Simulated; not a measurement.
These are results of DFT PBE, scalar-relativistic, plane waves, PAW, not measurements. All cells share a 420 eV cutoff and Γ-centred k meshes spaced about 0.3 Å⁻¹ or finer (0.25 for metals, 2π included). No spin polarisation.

These are static total energies at zero pressure.

Two forms of NaTe were relaxed alike.

A.

```
Na Te
1.0
     3.52955    0.00000    0.00000
     0.00000    3.52955    0.00000
     0.00000    0.00000    4.51614
Na Te
1 1
Cartesian
  1.7648 1.7648 0.0000
  0.0000 0.0000 2.2581
```

B.

```
Na Te
1.0
    -1.58940    2.83969    3.26696
     1.58940   -2.83969    3.26696
     1.58940    2.83969   -3.26696
Na Te
1 1
Direct
  0.50000 0.50000 0.00000
  0.00000 0.00000 0.00000
```

Task: Which form is favoured at zero pressure, and by what margin per atom?

Result: They are level within the accuracy (1 meV/atom apart, with B the lower in these runs). A has the CuAu (L1_0) type, space group P4/mmm (No. 123), 28.1 Å³/atom and no gap on its mesh; B has space group Immm (No. 71), 29.5 Å³/atom and no gap. Counting Te atoms around Na (those within 1.25 times the shortest such distance or 1.15 times the sum of covalent radii, 1.27 where that leaves under three), A has Na 8 and B has Na 6. In A, Na has 8 Te at 3.37 Å and 4 Na at 3.53 Å; Te is surrounded by 8 Na at 3.37 Å and 4 Te at 3.53 Å. In B, Na has 2 Na at 3.18 Å and 6 Te at 3.25–3.27 Å; Te is surrounded by 2 Te at 3.18 Å and 6 Na at 3.25–3.27 Å. Both come from trial cells of a structure search, whose lowest cell (anti-nickel arsenide type, P6_3/mmc, 33.1 Å³/atom) lies 86 meV/atom below the lower of the two.

For metals, differences of a few meV/atom aren't resolved. Spin–orbit coupling, which can matter for Te, is left out. In P4/mmm, Immm an odd number of electrons in the primitive cell allows no gap without spin; a larger cell or a magnetic state could open one. Cells relaxed within their symmetry can be saddle points. Some structure types and database cells were kept out of the candidates from the start, so a known form may be missing.

Run times: 3 of the runs behind this (PBE cell relaxation; inputs of 2 to 12 atoms) took 68 s to 8.5 min of wall time each, on one thread of Arm Neoverse V2. Launch command: `dft run input.yaml --threads 1 --pin off --max-ram 2560MiB --backend cpu --events-out ev --progress --plain --runs-dir out`. The hosts were shared, and the program was a development build.
